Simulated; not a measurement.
## TiSb2: from a trial structure to a relaxed crystal

Theory: DFT PBE, scalar-relativistic, plane waves, PAW. Cutoff 420 eV, Γ-centred k mesh, Gaussian smearing, no spin polarisation in the final step.

The start puts TiSb2 on the AlB2 structure type (P6/mmm, No. 191), with Ti in place of Al, Sb in place of B, at a guessed volume.

```xyz
3
Lattice="4.0536 0.0000 0.0000 -2.0268 3.5105 0.0000 0.0000 0.0000 4.3768" Properties=species:S:1:pos:R:3 pbc="T T T"
Ti    0.0000    0.0000    0.0000
Sb    0.0000    2.3403    2.1884
Sb    2.0268    1.1702    2.1884
```

Cell and atoms relax at zero pressure; the relaxation can't lower the symmetry of the start. After a coarse first stage the cell is made exact in the group found at 0.06 Å.

Energies over the elements count from the elements' standard structures at the same level, with no empirical corrections.

What does it relax into?

It keeps P6/mmm (No. 191), but not the shape of the type it started on. Conventional cell: a = 5.218 Å, c = 2.989 Å. Around Ti lie 2 Ti at 2.99 Å and 12 Sb at 3.36 Å; Sb is coordinated by 5 Sb at 2.99–3.01 Å and 6 Ti at 3.36 Å.

```xyz
3
Lattice="5.2181 0.0000 0.0000 -2.6090 4.5190 0.0000 0.0000 0.0000 2.9892" Properties=species:S:1:pos:R:3 pbc="T T T"
Ti    0.0000    0.0000    0.0000
Sb    0.0000    3.0127    1.4946
Sb    2.6090    1.5063    1.4946
```

What are its volume, energy, density and gap?

The volume per atom is 23.50 Å³, the density is 6.86 g/cm³ and the energy over the elements is 0.24 eV/atom. The gap on the 12×12×16 mesh is 0 eV (a metal).

The final run used a 12×12×16 mesh on its 3-atom cell and 0.10 eV smearing. For metals, differences of a few meV/atom aren't resolved. Spin–orbit coupling is left out. A structure relaxed within its symmetry needn't be a true minimum.

Cost: 4 runs of about 2.7 core-minutes in all, on Arm Neoverse V1 (shared hosts).